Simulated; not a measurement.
All numbers below come from DFT PBE, scalar-relativistic, plane waves, PAW. All cells share a 420 eV cutoff and Γ-centred k meshes spaced at most about 0.3 Å⁻¹ (2π included). No spin polarisation in the final relaxations.

All energies are static (0 K, no zero-point motion).

Two relaxed structures of Te3Pb5Se2:

A. Space group Imm2 (No. 44), orthorhombic, a = 4.548 Å, b = 32.085 Å, c = 4.622 Å. Around Te on a site of symmetry m lie 6 Pb at 3.20–3.29 Å; Te on a site of symmetry mm2 has 6 Pb at 3.20–3.32 Å; around Pb on a site of symmetry mm2 lie 6 Te at 3.20–3.29 Å; Pb on a site of symmetry m is surrounded by 1 Se at 3.13 Å and 5 Te at 3.20–3.32 Å; Se has 4 Pb at 3.01–3.13 Å and 2 Pb at 3.49 Å; 1 more site not described.

B. Space group I4/mmm (No. 139), tetragonal, a = 4.560 Å, c = 32.098 Å. Te on a site of symmetry 4mm is surrounded by 6 Pb at 3.22–3.27 Å; around Te on a site of symmetry 4/mmm lie 6 Pb at 3.22–3.33 Å; Pb on a site of symmetry 4/mmm has 6 Te at 3.22–3.27 Å; Pb on a site of symmetry 4mm has 1 Se at 3.12 Å and 5 Te at 3.22–3.33 Å; around Se lie 6 Pb at 3.06–3.23 Å; 1 more site not described.

Question: Which form is favoured at zero pressure, and by what margin per atom?

Answer: They are level within the accuracy (3 meV/atom apart, with A the lower in these runs). A has Te and Se ordered on rock salt sites, space group Imm2 (No. 44), 33.7 Å³/atom and a gap of 0.70 eV on its mesh; B has Te and Se ordered on rock salt sites, space group I4/mmm (No. 139), 33.4 Å³/atom and a gap of 0.54 eV. Counting Se or Te atoms around Pb (for each partner element, those within 1.25 times its shortest distance or 1.15 times the sum of covalent radii, where it is the nearest in units of that sum or under 1.3; a plus sign parts groups by distance over the sum of covalent radii; a slash parts the counts of unlike sites), A has Pb 4+2/6 and B has Pb 6. Both come from invented guesses.

These runs have no spin–orbit coupling, which can matter for Pb and Te. Kohn–Sham gaps at this level usually fall short of measured ones. The missing spin–orbit coupling can work the other way here. Cells relaxed within their symmetry can be saddle points. The Imm2 cell of Te3Pb5Se2 came from shaking the I4/mmm one.

Cost: of two of the runs behind this (PBE cell relaxation; inputs of 10 atoms), the shorter took 7.7 min of wall time and the longer 7.8 min, on 4 threads of Intel Xeon at 2.7 GHz. Launch command: `dft run input.yaml --threads 4 --pin off --max-ram 8192MiB --backend cpu --events-out ev --progress --plain --runs-dir out`. The hosts were shared with other jobs. The program was a development build.
